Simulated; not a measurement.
Computed with DFT PBE, scalar-relativistic, plane waves, PAW. Cutoff 420 eV, Γ-centred 6×6×4 mesh (16-atom cell), Gaussian smearing of 0.02 eV, no spin polarisation.

The zero of energy is the elements' standard structures at the same level (F₂ as a molecule); no fitted shifts are applied.

Question: Give a relaxed trial structure of a trigonal wide-gap insulator with formula ScF3, with a gap near 6.3 eV, a formation energy near −3.94 eV/atom and about 15 Å³ per atom, in a cell of 16 atoms.

Answer: ScF3, space group P-31c (No. 163). Sc on a site of symmetry -3 has 6 F at 2.04 Å; Sc on a site of symmetry 32 has 6 F at 2.04 Å; F has 2 Sc at 2.04 Å.

```xyz
16
Lattice="5.3450 0.0000 0.0000 -2.6725 4.6289 0.0000 0.0000 0.0000 9.6850" Properties=species:S:1:pos:R:3 pbc="T T T"
Sc    0.0000    0.0000    4.8425
Sc    0.0000    0.0000    0.0000
Sc    2.6725    1.5430    2.4213
Sc    0.0000    3.0859    7.2638
F     3.2269    3.0690    3.6544
F     3.7169    0.2998    3.6544
F     1.0737    1.2600    3.6544
F     1.5988    3.3688    6.0307
F    -1.0444    4.3290    6.0307
F    -0.5544    1.5599    6.0307
F     2.1181    3.0690    1.1881
F     4.2713    1.2600    1.1881
F     1.6281    0.2998    1.1881
F     1.0444    4.3290    8.4969
F    -1.5988    3.3688    8.4969
F     0.5544    1.5599    8.4969
```

The volume per atom is 14.98 Å³. The density is 2.83 g/cm³ and the energy over the elements is −3.939 eV/atom. The gap on the 6×6×4 mesh of the 16-atom cell is 6.32 eV.

It was reached by relaxing an invented guess, and it needn't be the stable form of this composition. Other answers may fit too; this one was computed.

Kohn–Sham gaps at this level usually fall short of measured ones. This cell was reached by moving the atoms of another relaxed cell at random and relaxing again, last within the group found; it had no such test of its own.

Wall time of the runs with 16 atoms in the input, where recorded: PBE single point, 4.2 s; PBE cell relaxation, 17 s. They ran on 4 threads of Arm Neoverse V1. Launch command: `dft run input.yaml --threads 4 --pin off --max-ram 8192MiB --backend cpu --events-out ev --progress --plain --runs-dir out`. Each time covers all that its run computed. The hosts were shared, so the times are rough. The program was a development build.
